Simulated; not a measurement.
Computed with DFT PBE, scalar-relativistic, plane waves, PAW. All cells share a 420 eV cutoff and Γ-centred k meshes spaced at most about 0.3 Å⁻¹ (about 0.25 or finer for metals, 2π included). No spin polarisation.

All energies are static (0 K, no zero-point motion).

Two relaxed structures of La4TaO:

A.

```xyz
6
Lattice="3.8104 0.0000 0.0000 -1.9052 3.2999 0.0000 0.0000 0.0000 15.2473" Properties=species:S:1:pos:R:3 pbc="T T T"
La    0.0000    0.0000    2.1016
La    0.0000    0.0000   13.1457
La    0.0000    2.1999    9.8268
La    1.9052    1.1000    5.4205
Ta    0.0000    0.0000    7.6236
O     0.0000    0.0000    0.0000
```

B.

```xyz
6
Lattice="2.5947 -3.0447 0.0000 2.5947 3.0447 0.0000 0.0000 0.0000 11.5675" Properties=species:S:1:pos:R:3 pbc="T T T"
La    2.5947    0.0000    2.7463
La    2.5947    0.0000    8.8212
La    2.5947   -1.6076    5.7837
La    2.5947    1.6076    5.7837
Ta    2.5947    0.0000    0.0000
O     0.0000    0.0000    0.0000
```

Question: Which is lower in energy, and by how much?

Answer: A is lower, by 1.20 eV/atom. A has space group P-3m1 (No. 164), 32.0 Å³/atom and no gap on its mesh; B has space group Cmmm (No. 65), 30.5 Å³/atom and no gap. Counting La or Ta atoms around O (for each partner element, those within 1.25 times its shortest distance or 1.15 times the sum of covalent radii, where it is the nearest in units of that sum or under 1.3; a plus sign parts groups by distance over the sum of covalent radii), A has O 2 and B has O 2+2. The lower one is the more open, so pressure narrows the difference. Both come from invented guesses.

Spin–orbit coupling, which can matter for Ta, is left out. A magnetic state wasn't ruled out in cells without spin, among them P-3m1, Cmmm. Cells relaxed within their symmetry can be saddle points.
